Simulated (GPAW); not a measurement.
# CuO (Pm-3m) in GPAW: a series of runs, part 3 of 3

GPAW 26.7.0. Earlier steps stand in the parts before.

### 5 Equation of state, TPSS

File run.py:

```python
from ase.eos import EquationOfState
from ase.io import Trajectory
from ase.spacegroup import crystal
from ase.units import GPa
from gpaw import GPAW, PW

# Cu 1a
# O 1b
atoms = crystal(['Cu', 'O'],
                basis=[[0.0, 0.0, 0.0],
                       [0.5, 0.5, 0.5]],
                spacegroup=221, setting=1,  # Pm-3m
                cellpar=[2.55255061, 2.55255061, 2.55255061, 90.0, 90.0, 90.0],
                primitive_cell=True)

traj = Trajectory('eos.traj', 'w')
volumes, energies = [], []
for x in [0.94, 0.96, 0.98, 1.0, 1.02, 1.04, 1.06]:
    a = atoms.copy()
    a.set_cell(atoms.cell * x**(1 / 3), scale_atoms=True)
    calc = GPAW(mode=PW(800),
                xc='MGGA_X_TPSS+MGGA_C_TPSS',
                kpts={'size': (8, 8, 8), 'gamma': True},
                occupations={'name': 'fermi-dirac', 'width': 0.05},
                nbands=19,
                convergence={'density': 1e-05, 'energy': 1e-05},
                eigensolver='davidson',
                maxiter=150,
                txt=f'eos-{x:.2f}.txt')
    a.calc = calc
    energies.append(a.get_potential_energy(force_consistent=True))
    volumes.append(a.get_volume())
    p = -a.get_stress()[:3].mean() / GPa
    calc.write(f'eos-{x:.2f}.gpw')
    traj.write(a)
    print(f'{x:.2f} {volumes[-1]:10.4f} A^3 {energies[-1]:14.6f} eV {p:9.3f} GPa', flush=True)

v0, e0, B = EquationOfState(volumes, energies, eos='birchmurnaghan').fit()
print(f'V0 = {v0:.4f} A^3, E0 = {e0:.6f} eV, B0 = {B / GPa:.2f} GPa')
```

Potentials or basis: GPAW PAW data sets (gpaw-data 1.2.1), pw.

The run is started by

```bash
OMP_NUM_THREADS=1 python run.py
```

Output:

```text
__  _  _
 | _ |_)|_||  |
 |__||  | ||/\| - 26.7.0

Input parameters:
  mode=PW(ecut=800.0),
  convergence={'density': 1e-05, 'energy': 1e-05},
  eigensolver=Davidson(niter=2),
  kpts=MonkhorstPack(size=(8, 8, 8), gamma=True),
  maxiter=150,
  nbands=19,
  occupations=Occupations(name='fermi-dirac', width=0.05),
  xc=XC(name='MGGA_X_TPSS+MGGA_C_TPSS')

Diagonalizing LCAO Hamiltonian
Converting LCAO to pw mode
   .-----.
  /|     |
 * | O   |
 | .-----.
 |/     /
 Cu----*

Atoms  # Å, Bohr magnetons
|   | symbol |        x |        y |        z |    initial magnetic moments |
|---|--------|----------|----------|----------|-----------------------------|
| 0 |     Cu | 0.000000 | 0.000000 | 0.000000 | ( 0.0000,  0.0000,  0.0000) |
| 1 |      O | 1.250222 | 1.250222 | 1.250222 | ( 0.0000,  0.0000,  0.0000) |

Unit cell  # Å
| periodic |        x |        y |        z |  lengths |    angles |
|----------|----------|----------|----------|----------|-----------|
|      yes | 2.500443 | 0.000000 | 0.000000 | 2.500443 | 90.000000 |
|      yes | 0.000000 | 2.500443 | 0.000000 | 2.500443 | 90.000000 |
|      yes | 0.000000 | 0.000000 | 2.500443 | 2.500443 | 90.000000 |

Number of symmetries: 48
Symmetry operations  # r_c * U_cc + t_c -> r_c
|    | kind |            matrix            |
|----|------|------------------------------|
|  0 |  E   |  1, 0, 0,  0, 1, 0,  0, 0, 1 |
|  1 |  σ   |  1, 0, 0,  0, 1, 0,  0, 0,-1 |
|  2 |  σ   |  1, 0, 0,  0, 0, 1,  0, 1, 0 |
|  3 |  C4  |  1, 0, 0,  0, 0, 1,  0,-1, 0 |
|  4 |  C4  |  1, 0, 0,  0, 0,-1,  0, 1, 0 |
|  5 |  σ   |  1, 0, 0,  0, 0,-1,  0,-1, 0 |
|  6 |  σ   |  1, 0, 0,  0,-1, 0,  0, 0, 1 |
|  7 |  C2  |  1, 0, 0,  0,-1, 0,  0, 0,-1 |
|  8 |  σ   |  0, 1, 0,  1, 0, 0,  0, 0, 1 |
|  9 |  C2  |  0, 1, 0,  1, 0, 0,  0, 0,-1 |
| 10 |  C3  |  0, 1, 0,  0, 0, 1,  1, 0, 0 |
| 11 |  S6  |  0, 1, 0,  0, 0, 1, -1, 0, 0 |
| 12 |  S6  |  0, 1, 0,  0, 0,-1,  1, 0, 0 |
| 13 |  C3  |  0, 1, 0,  0, 0,-1, -1, 0, 0 |
| 14 |  C4  |  0, 1, 0, -1, 0, 0,  0, 0, 1 |
| 15 |  S4  |  0, 1, 0, -1, 0, 0,  0, 0,-1 |
| 16 |  C3  |  0, 0, 1,  1, 0, 0,  0, 1, 0 |
| 17 |  S6  |  0, 0, 1,  1, 0, 0,  0,-1, 0 |
| 18 |  σ   |  0, 0, 1,  0, 1, 0,  1, 0, 0 |
| 19 |  C4  |  0, 0, 1,  0, 1, 0, -1, 0, 0 |
| 20 |  C2  |  0, 0, 1,  0,-1, 0,  1, 0, 0 |
| 21 |  S4  |  0, 0, 1,  0,-1, 0, -1, 0, 0 |
| 22 |  S6  |  0, 0, 1, -1, 0, 0,  0, 1, 0 |
| 23 |  C3  |  0, 0, 1, -1, 0, 0,  0,-1, 0 |
| 24 |  S6  |  0, 0,-1,  1, 0, 0,  0, 1, 0 |
| 25 |  C3  |  0, 0,-1,  1, 0, 0,  0,-1, 0 |
| 26 |  C4  |  0, 0,-1,  0, 1, 0,  1, 0, 0 |
| 27 |  σ   |  0, 0,-1,  0, 1, 0, -1, 0, 0 |
| 28 |  S4  |  0, 0,-1,  0,-1, 0,  1, 0, 0 |
| 29 |  C2  |  0, 0,-1,  0,-1, 0, -1, 0, 0 |
[... 110 lines left out ...]
    |    p |        |      18.182 |    0.598 |
    |    d |        |       0.000 |    0.619 |

    Using partial waves for O as LCAO basis

Reference energy: -47062.304142  # eV

eigensolver:
  Davidson
  Converge bands: occupied
  niter=2

density mixing:
  MSR1-Mixer
  Pratt-step length: 0.05
  Maximum mixing coefficient: 0.75
  Old densities: 10
  SVD Regularization: 0.005
  Good broyden scale: 1.0
  Trust region scale: 1.0
  Backstep threshold: 4.0
  History deletion threshold: 6.0
  Fourier metric: weight=20.0, sigma=0.015

occupation numbers:
  Fermi-Dirac:
    width: 0.0500  # eV

poisson solver:
  ecut: 6400.0  # eV

xc functional:
  name: MGGA_X_TPSS+MGGA_C_TPSS with 2 nearest neighbor stencil

convergence criteria:
- Maximum integral of absolute [dens]ity change: 1e-05 electrons / valence electron
- Maximum [total energy] change in last 3 cyles: 1e-05 eV / valence electron
- Maximum integral of absolute [eigenst]ate change: 4e-08 eV^2 / valence electron
maximum number of iterations: 150

SCF iterations
|iter     | |      energy | eigst |  dens |
|---------|-|-------------|-------|-------|
|iter:   1| |  107.481413 | +3.07 |       |
|iter:   2| |   28.198094 | +1.58 | -0.53 |
|iter:   3| |  -25.657224 | +0.82 | -0.69 |
|iter:   4| |  -23.947089 | -1.06 | -0.71 |
|iter:   5| |  -19.932010 | -1.76 | -0.77 |
|iter:   6| |  -19.640593 | -2.87 | -0.99 |
|iter:   7| |  -19.566472 | -4.07 | -1.05 |
|iter:   8| |  -18.546748 | -2.17 | -1.07 |
|iter:   9| |  -18.476690 | -3.08 | -1.41 |
|iter:  10| |  -18.412226 | -3.08 | -1.51 |
|iter:  11| |  -18.377068 | -2.93 | -1.76 |
|iter:  12| |  -18.419228 | -3.58 | -2.11 |
|iter:  13| |  -18.367418 | -3.19 | -1.75 |
|iter:  14| |  -18.372804 | -3.79 | -2.37 |
|iter:  15| |  -18.369164 | -4.70 | -2.28 |
|iter:  16| |  -18.368982 | -5.16 | -2.87 |
|iter:  17| |  -18.368992 | -7.26 | -3.85 |
|iter:  18| |  -18.368995c| -7.75c| -4.16 |
|iter:  19| |  -18.368994c| -8.69c| -4.58 |
|iter:  20| |  -18.368994c|-10.41c| -5.37c|

Converged in 20 steps
Energy contributions relative to reference atoms: (reference = -47062.304142)

Energy contributions:
  Kinetic:          11.890994
  Coulomb:         -11.046028
  Zero:              0.381394
  External:          0.000000
  Xc:              -19.586334
  Entropy:          -0.018040
  Spinorbit:         0.000000
  ----------------------------
  Free energy:     -18.378014
  Extrapolated:    -18.368994

dipole moment: (-5.386009, -5.386009, -5.386009)  # |e|*Ang

Fermi level: 9.654
Eigenvalues  # (at kpt = [0.000, 0.000, 0.000])
| band index |      eig [eV] | occ [0-2] |
|------------|---------------|-----------|
|          0 |       -11.699 |     2.000 |
|          1 |         5.552 |     2.000 |
|          2 |         5.552 |     2.000 |
|          3 |         7.225 |     2.000 |
|          4 |         7.225 |     2.000 |
|          5 |         7.225 |     2.000 |
[... 9 lines left out ...]
|         15 |        44.882 |     0.000 |
|         16 |        45.041 |     0.000 |
|        ... |               |           |
|         18 |        46.070 |     0.000 |

No gap
No difference between direct/indirect transitions

Stress tensor  # eV/Ang^3
|         x |         y |         z |
|-----------|-----------|-----------|
| -0.212349 |  0.000000 |  0.000000 |
|  0.000000 | -0.212349 |  0.000000 |
|  0.000000 |  0.000000 | -0.212349 |

# Writing to eos-0.94.gpw (mode='')
```

stdout:

```text
0.94    15.6333 A^3     -18.378014 eV    34.022 GPa
0.96    15.9659 A^3     -18.443145 eV    26.881 GPa
0.98    16.2986 A^3     -18.493956 eV    20.477 GPa
1.00    16.6312 A^3     -18.532203 eV    14.762 GPa
1.02    16.9638 A^3     -18.559214 eV     9.643 GPa
1.04    17.2964 A^3     -18.576220 eV     5.065 GPa
1.06    17.6291 A^3     -18.583884 eV     0.951 GPa
<dir> UserWarning: The minimum volume of your fit is not in your volumes.  You may not have a minimum in your dataset!
  warnings.warn(
V0 = 17.7805 A^3, E0 = -18.584741 eV, B0 = 198.70 GPa
```

Hardware: 1 thread of Intel Xeon Platinum 8259CL at 2.50GHz (Skylake/Cascade Lake), shared host.

What came out:

| Quantity | Value |
| --- | --- |
| Equilibrium volume | 8.89 Å³/atom (rough: see the caveat) |
| Bulk modulus | 199 GPa (rough) |

Energy against volume, from the lowest point:
| volume (Å³/atom) | energy (meV/atom) |
| --- | --- |
| 7.817 | 102.94 |
| 7.983 | 70.37 |
| 8.149 | 44.96 |
| 8.316 | 25.84 |
| 8.482 | 12.34 |
| 8.648 | 3.83 |
| 8.815 | 0.00 |

Caveat: with this Cu data set, volumes or pressures lay over 1.5 % or 2 GPa off other programs in two to four cells of ten; the minimum lies near or beyond the end of the volumes run; the PAW data sets were made with another functional, which shifts forces and pressure a little; the run has no spin polarisation.
